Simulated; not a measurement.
# BaO (rocksalt): a single-point run

Aim: a sound single-point run of BaO (rocksalt). The structure is shown as the input types it.

Method: DFT PBE, scalar-relativistic, plane waves, PAW.

**1. The starting structure**

Symmetry: Fm-3m, No. 225, cubic system. The conventional cell has a = 3.850 Å, b = 3.850 Å, c = 3.850 Å, α = 90.00°, β = 90.00°, γ = 90.00°. Ba (site symmetry m-3m) has 6 O at 1.93 Å in its first shell of neighbours. O (site symmetry m-3m) is surrounded by 6 Ba at 1.93 Å.

Structure file:

```cif
data_structure
_symmetry_space_group_name_H-M 'Fm-3m'
_symmetry_Int_Tables_number 225
_cell_length_a 3.8500
_cell_length_b 3.8500
_cell_length_c 3.8500
_cell_angle_alpha 90.000
_cell_angle_beta 90.000
_cell_angle_gamma 90.000
_cell_volume 57.07
loop_
_atom_site_label
_atom_site_type_symbol
_atom_site_symmetry_multiplicity
_atom_site_Wyckoff_symbol
_atom_site_fract_x
_atom_site_fract_y
_atom_site_fract_z
_atom_site_occupancy
Ba1 Ba 4 b 0.50000 0.00000 0.00000 1
O1 O 4 a 0.00000 0.00000 0.00000 1
```

**2. The run**

Input file input.yaml:

```yaml
crystal:
  lattice:
    - [0.0, 1.92500077, 1.92500077]
    - [1.92500077, 0.0, 1.92500077]
    - [1.92500077, 1.92500077, 0.0]
  atoms:
    - { symbol: Ba, position: [0.5, 0.5, 0.5] }
    - { symbol: O, position: [0.0, 0.0, 0.0] }
basis:
  ecutwfc: 420
  ecutrho_ratio: 4
kpoints:
  mp_grid: { grid: [8, 8, 8] }
hamiltonian:
  xc: pbe
scf:
  occupations: { method: gaussian, width: 0.05 }
  max_iter: 75
output:
  forces: true
  stress: true
```

Launch:

```sh
dft run input.yaml --threads 4 --pin off --max-ram 8192MiB --backend cpu --events-out ev --progress --plain --runs-dir out
```

**Question.** How will this run end, and is anything wrong with its input?

The program finished normally. It gives a pressure of 635 GPa, which is large; a structure far from rest gives such values too, whatever the setting.

The structure is squeezed far below its natural size. The shortest distance in the input is 1.93 Å, between atoms 1 (Ba) and 2 (O).

Fix: restore the intended size.

Run times: of two timed runs behind this (inputs of 2 atoms), the shorter needed 0.42 s of wall time and the longer 1.1 s, on 4 threads of Arm Neoverse V1. Of these: PBE single point, 1.1 s. The hosts were shared, so the times are rough. The program was a development build.
